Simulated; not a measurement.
Crystal: MgSe.

```
CELL_PARAMETERS angstrom
4.49026 0.00000 0.00000
-2.24513 3.88868 0.00000
0.00000 0.00000 2.75881
ATOMIC_POSITIONS crystal
Mg 0.00000 0.00000 0.00000
Se 0.66667 0.33333 0.50000
```

The cell was built by a generator and needn't be a form met in nature.

| Quantity | Value |
| --- | --- |
| Program | unnamed code |
| Task | relaxation of cell and atoms |
| Functional | BLYP |
| Potentials or basis | built-in PAW |
| Cutoff | 420 eV (not typed: the program's choice for these potentials) |
| k mesh | 7 × 7 × 10 |
| Occupations | fermi-dirac, width 0.05 eV |
| Spin | no spin polarisation |

At the start: volume 24.09 Å³/atom.

Problem. Where does the relaxation end?

Solution. It ends after 13 steps and the volume is 22.74 Å³/atom (-5.6 %); space group P-6m2 (No. 187, to 0.05 Å).

Step by step:
```csv
step,energy change (eV),largest force (eV/Å),volume (Å³)
1,0.0000,0.0000,48.17
2,-0.1653,0.0000,50.53
3,-0.4071,0.0000,51.40
4,-0.6723,0.0000,51.32
5,-1.0251,0.0000,49.37
6,-1.2744,0.0000,46.37
7,-1.2992,0.0000,44.58
8,-1.3009,0.0000,45.09
9,-1.3009,0.0000,45.15
10,-1.3155,0.0000,45.15
11,-1.3167,0.0000,45.43
12,-1.3167,0.0000,45.47
13,-1.3167,0.0000,45.47
```

Final structure:
```
CELL_PARAMETERS angstrom
3.86414 0.00000 0.00000
-1.93207 3.34645 0.00000
0.00000 0.00000 3.51642
ATOMIC_POSITIONS crystal
Mg 0.00000 0.00000 0.00000
Se 0.66667 0.33333 0.50000
```

Caveat: the plane-wave basis is chosen anew once the cell has moved, so the energies of steps on either side of that aren't comparable; the PAW data sets come from PBE, with cores solved anew for the run's functional, which leaves a small shift of forces and pressure.

The BLYP cell relaxation behind this (2 atoms in its input) needed 29 s of wall time on 2 threads of Arm Neoverse V2, with a peak memory of 0.35 GiB. Command: `dft run input.yaml --threads 2 --pin off --max-ram 5632MiB --backend cpu --events-out ev --progress --plain --runs-dir out`. The host was shared, so the time is rough. The program was a development build.
